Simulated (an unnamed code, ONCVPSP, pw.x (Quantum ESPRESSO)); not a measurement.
## W: does the ONCV potential hold in the solid?

- Element: tungsten
- Generator: ONCVPSP 4.0.1.1 (patched build)
- Type: optimised norm-conserving Vanderbilt (ONCV)
- Functional: PBE
- Relativity: scalar-relativistic
- Frozen core: [Xe] 4f14
- Valence charge: 6
- Reference configuration: 5d4 6s2
- Partial waves: 6s: rc 2.30 bohr, ncon 4, nbas 8, qcut 2.5 1/bohr, 2 projectors, debl 2.8 Ha; p scattering state at 0.07 Ha: rc 2.75 bohr, ncon 3, nbas 7, qcut 2.9 1/bohr, 2 projectors, debl 2.8 Ha; 5d: rc 2.70 bohr, ncon 4, nbas 8, qcut 5 1/bohr, 2 projectors, debl 1.7 Ha
- Local potential: polynomial inside 2.05 bohr (lpopt 1, dvloc0 2 Ha)
- Core correction: Teter function, fcfact 2.75, rcfact 1

In the p channel the program set the typed energies aside and used 0.050, 2.850 Ha.

Crystal test: diamond W in pw.x 7.5, no spin, 8³ k-points, Fermi–Dirac smearing 0.01 Ry, cutoffs 50/200 Ry. The reference is all-electron LAPW (unnamed code) with the same functional, mesh and smearing; V0 and B0 come from Birch–Murnaghan fits to the pressures at five volumes. Errors are pseudo minus all-electron; Δ is the rms difference of the E(V) curves that follow from these fits, minima aligned, over ±6 % about the mean V0. Mesh and smearing are coarse, so the numbers serve the comparison and aren't converged zero-temperature values; the lattice is a test structure that the element need not adopt.

```json
{"V (Å³/atom)": "23.598", "P all-electron (GPa)": "6.65", "P pseudo (GPa)": "1.59"}
{"V (Å³/atom)": "24.219", "P all-electron (GPa)": "3.09", "P pseudo (GPa)": "-1.35"}
{"V (Å³/atom)": "24.840", "P all-electron (GPa)": "-0.08", "P pseudo (GPa)": "-3.98"}
{"V (Å³/atom)": "25.461", "P all-electron (GPa)": "-2.88", "P pseudo (GPa)": "-6.31"}
{"V (Å³/atom)": "26.082", "P all-electron (GPa)": "-5.37", "P pseudo (GPa)": "-8.40"}
```

All-electron: a0 = 5.834 Å (V0 = 24.82 Å³/atom), B0 = 119.3 GPa.

Pseudopotential: mean pressure error (GPa): -3.97; a0 (Å): 5.763; a0 error (%): -1.22; B0 error (%): -5.3; Δ (meV/atom): 23.2. The largest radius (2.75 bohr) exceeds half the bond length (2.39 bohr), so the spheres overlap, which is one possible source of error among others. This is a poor potential for the solid.

**Question.** At the middle volume, how do free energy and pressure move when the wave cutoff is lowered (ecutrho kept at four times it)?

**Answer.**

```json
{"cutoff (Ry)": "22", "shift of F (meV/atom)": "+20.1", "shift of P (GPa)": "-1.29"}
{"cutoff (Ry)": "30", "shift of F (meV/atom)": "+2.7", "shift of P (GPa)": "-0.01"}
{"cutoff (Ry)": "40", "shift of F (meV/atom)": "+1.2", "shift of P (GPa)": "-0.03"}
```

The run at the middle volume (29 k-points, 8 iterations) took about 8.7 s on one core of a shared host (Intel(R) Xeon(R) Platinum 8488C, 192 threads, 1488 GiB, load 40).
